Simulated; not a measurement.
The elements of this relaxed trial crystal are hidden behind letters.

```
lattice vectors (Å)
   4.5782    0.0000    0.0000
  -2.2891    3.9648    0.0000
   0.0000    0.0000   22.6509
fractional positions
X 0.3333 0.6667 0.9972
X 0.3333 0.6667 0.6690
Z 0.6667 0.3333 0.1622
Z 0.6667 0.3333 0.5057
Z 0.6667 0.3333 0.8341
Z 0.3333 0.6667 0.3338
Q 0.6667 0.3333 0.2887
Q 0.6667 0.3333 0.6328
Q 0.6667 0.3333 0.9611
Q 0.3333 0.6667 0.1167
Q 0.3333 0.6667 0.4604
Q 0.3333 0.6667 0.7885
```

Method: DFT PBE, scalar-relativistic, plane waves, PAW. Plane waves to 420 eV, a 12×12×2 mesh through Γ for the 12-atom cell and 0.10 eV Gaussian smearing; no spin polarisation.

| Quantity | Value |
| --- | --- |
| Space group | P3m1 (No. 156) |
| Conventional cell | a = 4.578 Å, c = 22.651 Å |
| Volume per atom | 34.26 Å³ |
| Density | 5.02 g/cm³ |
| Formation energy | −0.12 eV/atom |
| Gap on the 12×12×2 mesh of the 12-atom cell | 0 eV (the bands meet within 0.015 eV) |

Energies are uncorrected and count from the elements' standard states at the same level.

**Question.** X is a p-block element of period 3, Z is a p-block element of period 5 and Q is a p-block element of period 5. Which elements are they?

**Answer.** X = Al, Z = In, Q = Sb, so the formula is AlIn2Sb3. Density times volume gives a mean mass of 5.02 × 34.26/1.6605 = 103.6 u per atom, and this set has 103.6 u. Al on its first site has 4 Sb at 2.71–2.77 Å; In on its first site is surrounded by 4 Sb at 2.84–2.87 Å; Sb on its first site is surrounded by 4 In at 2.83–2.87 Å; 9 more sites not described. Other sets within the hints have nearly the same mass, so mass alone doesn't settle it; this one was computed.

Spin–orbit coupling, which can matter for Sb, is left out. The zero gap may come from the functional, which often closes small gaps. A later test with randomly moved atoms came back to the same energy, though modes that don't fit the test's cell weren't probed. Another cell of AlIn2Sb3 relaxed alike, in I-4m2, lies 16 meV/atom lower, so this cell isn't the stable form at this level.

Wall times, where recorded: PBE single point (12 atoms), 7 s; PBE cell relaxation (2 runs, 6 to 12 atoms), 82 to 84 s each. They ran on 4 threads of Intel Xeon Platinum 8259CL (Skylake/Cascade Lake). Launch command: `dft run input.yaml --threads 4 --pin off --max-ram 8192MiB --backend cpu --events-out ev --progress --plain --runs-dir out`. The times give a sense of scale, and aren't a controlled comparison. The hosts were shared, so the times are rough. The program was a development build.
